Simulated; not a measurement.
This log comes from an electronic-structure code, run on MgS built on the 4H polytype prototype. The cell was relaxed beforehand with r2SCAN.

Structure:
```cif
data_structure
_symmetry_space_group_name_H-M 'P 1'
_symmetry_Int_Tables_number 1
_cell_length_a 4.0148
_cell_length_b 4.0148
_cell_length_c 13.0019
_cell_angle_alpha 90.000
_cell_angle_beta 90.000
_cell_angle_gamma 120.000
_cell_volume 181.49
loop_
_atom_site_label
_atom_site_type_symbol
_atom_site_fract_x
_atom_site_fract_y
_atom_site_fract_z
_atom_site_occupancy
Mg1 Mg 0.00000 0.00000 0.99894 1
Mg2 Mg 0.33333 0.66667 0.24980 1
Mg3 Mg 0.00000 0.00000 0.49894 1
Mg4 Mg 0.66667 0.33333 0.74980 1
S1 S 0.00000 0.00000 0.18798 1
S2 S 0.33333 0.66667 0.43828 1
S3 S 0.00000 0.00000 0.68798 1
S4 S 0.66667 0.33333 0.93828 1
```

Abridged output:
```
scf.n_extra_bands = 6 over 32 filled bands (N_el = 64.0): the run solves 38 bands
Functional definition: PBE0
Crystal: 8 atoms, lattice volume = 181.491 Å³
Basis set: ecut = 420 eV, 3583 PW (Γ)
Bands: 38, of which v1, the nominal top of the filled ones, is band 32 counted from 1 (31 counted from 0)
Symmetry: 12 space group operations
Space group: P63mc (ITA 186)
k-points: 14 of 72
Exchange kernel: α = 0.2500, full range, Wigner–Seitz truncation, v(0) = 19063.2839 eV·Å³, q-mesh 6×6×2
preconditioner: auto → none  [insulator: Δε(μ)=5.156 eV  ℏωp=15.6 eV]
hybrid outer 1: dexx = +1.518e-2 eV, tail = 1.24e-4 eV
hybrid outer 2: dexx = +9.255e-7 eV, tail = 6.32e-8 eV, Δε = 2.48e-3 eV, ΔF = 2.63e-3 eV/Å
NSCF: frozen V_eff on 6 k-points
hybrid SCF converged: 2 outer / 12 inner (+2 warm-up)
Free energy (F): -11320.358370 eV
Fermi energy:    2.069024 eV
--- Per-component energies (eV) ---
  E_band       = -1673.989662
  E_kinetic    = 736.233456
  E_local      = -7541.467043
  E_nonlocal   = 491.391427
  E_hartree    = 2735.685565
  E_xc         = -391.846855
  E_vxc        = -390.420460
  E_exx        = -278.338715
  E_paw        = -3412.912302
  E_vpaw       = 115.578020
  E_ewald      = -3658.615945
  E_core_change = -0.487954
--- Forces (eV/Å), atoms counted from 1 ---
  atom   1  Mg      0.00000      0.00000    -0.00337
  atom   2  Mg      0.00000      0.00000      0.00090
  atom   3  Mg      0.00000      0.00000    -0.00337
  atom   4  Mg      0.00000      0.00000      0.00090
  atom   5  S       0.00000      0.00000      0.00311
  atom   6  S       0.00000      0.00000    -0.00064
  atom   7  S       0.00000      0.00000      0.00311
  atom   8  S       0.00000      0.00000    -0.00064
--- Stress (GPa, compression-positive) ---
       -0.017303       0.000000       0.000000
        0.000000      -0.017303       0.000000
        0.000000       0.000000      -0.043154
  P = ⅓ Tr σ = -0.0259 GPa (-0.259 kbar)
--- Band table (eV; the first three rows and the last of 14) ---
  k-point 0: bands = […, 1.7824, 1.8193, 1.8193, 2.0144, 2.0144, 2.0690, 7.2799, 8.7836, 8.8526, 8.9584, …]
  k-point 1: bands = […, 1.6611, 1.6611, 1.9501, 1.9501, 1.9501, 1.9501, 7.9713, 7.9713, 8.9448, 8.9448, …]
  k-point 2: bands = […, 1.3721, 1.3875, 1.6275, 1.6518, 1.9400, 1.9634, 8.2616, 9.3294, 9.4780, 9.7953, …]
  k-point 13: bands = […, 0.1624, 0.1624, 1.1464, 1.1464, 1.2451, 1.2451, 8.9557, 8.9557, 10.4017, 10.4017, …]
```

bands.tsv, columns around the gap (it counts bands from 0):
```tsv
# k_distance	band_27	band_28	band_29	band_30	band_31	band_32	band_33	band_34	band_35
# fermi_ev = 2.069024
# [0, 0, 0] at k_distance = 0.000000
# [0.5, 0, 0] at k_distance = 0.903566
# [0.3333333333, 0.3333333333, 0] at k_distance = 1.425240
# [0, 0, 0.5] at k_distance = 2.496201
# [0.5, 0, 0.5] at k_distance = 3.399767
# [0.3333333333, 0.3333333333, 0.5] at k_distance = 3.921440
# levels_relative_to = fermi_ev
0.000	-0.250	-0.250	-0.055	-0.055	0.000	5.211	6.715	6.784	6.889
0.904	-0.862	-0.845	-0.820	-0.521	-0.416	5.874	6.128	7.140	7.293
1.425	-1.677	-1.405	-0.906	-0.906	-0.547	7.125	7.125	7.682	7.984
2.496	-0.408	-0.119	-0.119	-0.119	-0.119	5.902	5.902	6.876	6.876
3.400	-1.119	-0.815	-0.815	-0.553	-0.553	6.222	6.222	7.035	7.035
3.921	-1.907	-0.923	-0.923	-0.824	-0.824	6.887	6.887	8.333	8.333
```
In order the rows are Γ, M, K, A, L, H.

Q: What input produced it? Give the YAML.

A:
```yaml
crystal:
  # lattice and atoms as above
kpoints:
  mp_grid: { grid: [6, 6, 2] }
  band_path:
    path:
      - [0.0, 0.0, 0.0]
      - [0.5, 0.0, 0.0]
      - [0.3333333333, 0.3333333333, 0.0]
      - [0.0, 0.0, 0.5]
      - [0.5, 0.0, 0.5]
      - [0.3333333333, 0.3333333333, 0.5]
    npoints: 1
hamiltonian:
  xc: pbe0
scf:
  occupations: { method: fixed }
  n_extra_bands: 6
output:
  forces: true
  stress: true
  eigenvalues: true
```
A single point prints forces and stress when the output block asks for them. The exchange loop and the term E_exx show exact exchange. Not every key shows in the log; this is the file that was used.

It took 47 s on 1 × NVIDIA H100 80GB HBM3 with 2 threads of AMD EPYC 7R13 Processor (Zen 3) (shared host); peak host memory 2.6 GiB.

These are computed values for a spin-unpolarised cell that may be hypothetical; none is a measurement.

The stress of a hybrid is loosely converged in these runs.

The meshes of the hybrids are coarse, so their gaps aren't converged to the digits shown.
